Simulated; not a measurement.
**Structures of NbH: which is lowest?**

Plane-wave DFT with scalar-relativistic PAW potentials, cutoff 500 eV, Γ-centred meshes chosen by cell and gap, Gaussian smearing with energies taken to zero width. Every cell was relaxed (cell and atoms) in a run of its own, within the symmetry of its start. Functional: r2SCAN.

Relaxed structures (starts from databases or built by putting these elements on another compound's sites):
A. P6_3/mmc, 4 atoms in the computed cell, a = 2.954 Å, c = 5.492 Å; sites (symmetry × multiplicity) Nb -3m. × 2, H -6m2 × 2; start: built
B. R-3m, 2 atoms in the computed cell, a = 3.173 Å, c = 6.895 Å; sites (symmetry × multiplicity) Nb -3m × 3, H -3m × 3; start: built

Rank them by energy. Could pressure change the order?

| structure | group | E − E(lowest) (meV/atom) | V (Å³/atom) | gap on mesh (eV) |
| --- | --- | --- | --- | --- |
| B | R-3m | 0.0 | 10.02 | 0.00 |
| A | P6_3/mmc | 326 | 10.37 | 0.00 |

B is lowest, 326 meV/atom under A. The lowest is also the densest of these, so pressure wouldn't bring one of the others in at first order. Other structures may lie lower than all of these, and vibrations aren't counted.

Cost: 3 timed runs behind this (r2SCAN cell relaxation; inputs of 2 to 4 atoms) took 36 s to 6 min of wall time each, on one thread of Arm Neoverse V2 or Intel Xeon Platinum 8488C (Sapphire Rapids). The hosts were shared, and the program was a development build.
